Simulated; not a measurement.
All numbers below come from DFT PBE, scalar-relativistic, plane waves, PAW. Cutoff 420 eV, Γ-centred meshes of about 0.25 Å⁻¹ or finer for metals and 0.3 Å⁻¹ for insulators (2π included), Gaussian smearing. These runs have no spin polarisation.

These are static total energies at zero pressure.

Two forms of CaIr₂S₄ were relaxed alike.

A.

```xyz
7
Lattice="5.7964 0.0000 0.0000 0.0000 5.7964 0.0000 0.0000 0.0000 5.3082" Properties=species:S:1:pos:R:3 pbc="T T T"
Ca    0.0000    0.0000    2.6541
Ir    2.8982    0.0000    0.0000
Ir    0.0000    2.8982    0.0000
S     1.5049    4.2915    4.3597
S     1.5049    1.5049    0.9485
S     4.2915    4.2915    0.9485
S     4.2915    1.5049    4.3597
```

B.

```xyz
14
Lattice="0.0000 5.2486 5.2486 5.2486 0.0000 5.2486 5.2486 5.2486 0.0000" Properties=species:S:1:pos:R:3 pbc="T T T"
Ca    7.8729    7.8729    7.8729
Ca    5.2486    5.2486    5.2486
Ir    1.3121    3.9364    3.9364
Ir    3.9364    3.9364    1.3121
Ir    1.3121    1.3121    1.3121
Ir    3.9364    1.3121    3.9364
S     9.4210    9.4210    9.4210
S     6.7967    3.7004    6.7967
S     6.3247    6.3247    9.4210
S     3.7004    3.7004    3.7004
S     3.7004    6.7967    6.7967
S     6.7967    6.7967    3.7004
S     6.3247    9.4210    6.3247
S     9.4210    6.3247    6.3247
```

Question: Which would you expect to be lower, and how large is the difference?

Answer: B is lower, by 0.31 eV/atom. A has space group P-42m (No. 111), 25.5 Å³/atom and no gap on its mesh; B has the spinel type, space group Fd-3m (No. 227), 20.7 Å³/atom and a gap of 1.32 eV. Counting S atoms around Ca and Ir (those within 1.25 times the shortest such distance or 1.15 times the sum of covalent radii, 1.27 where that leaves under three), A has Ca 4, Ir 4 and B has Ca 4, Ir 6. The denser one is the lower, and pressure would at first widen the difference. In A, Ca is surrounded by 4 S at 2.73 Å; Ir has 4 S at 2.26 Å; S is surrounded by 2 Ir at 2.26 Å and 1 Ca at 2.73 Å. In B, Ca is surrounded by 4 S at 2.68 Å; Ir is surrounded by 6 S at 2.41 Å; S is surrounded by 3 Ir at 2.41 Å, 1 Ca at 2.68 Å and 3 S at 3.04 Å. Both come from trial cells of a structure search.

Spin–orbit coupling, which can matter for Ir, is left out. Kohn–Sham gaps at this level usually fall short of measured ones. Trial moments fell under 0.15 μB along the way in P-42m and Fd-3m; another start might hold them. With atoms moved at random, B came back. A had no clear such test and can be a saddle point.

Wall-clock times, where recorded: PBE cell relaxation (4 runs, 7 to 14 atoms), 24 s to 1.8 min each on one thread; PBE phonon run, 5.5 min on 3 threads. They ran on Intel Xeon 6975P-C (Granite Rapids). Launch command of the longest: `dft run input.yaml --threads 3 --pin off --max-ram 7680MiB --backend cpu --events-out ev --progress --plain --runs-dir out`. The times give a sense of scale, and aren't a controlled comparison. The hosts were shared, so the times are rough. The program was a development build.
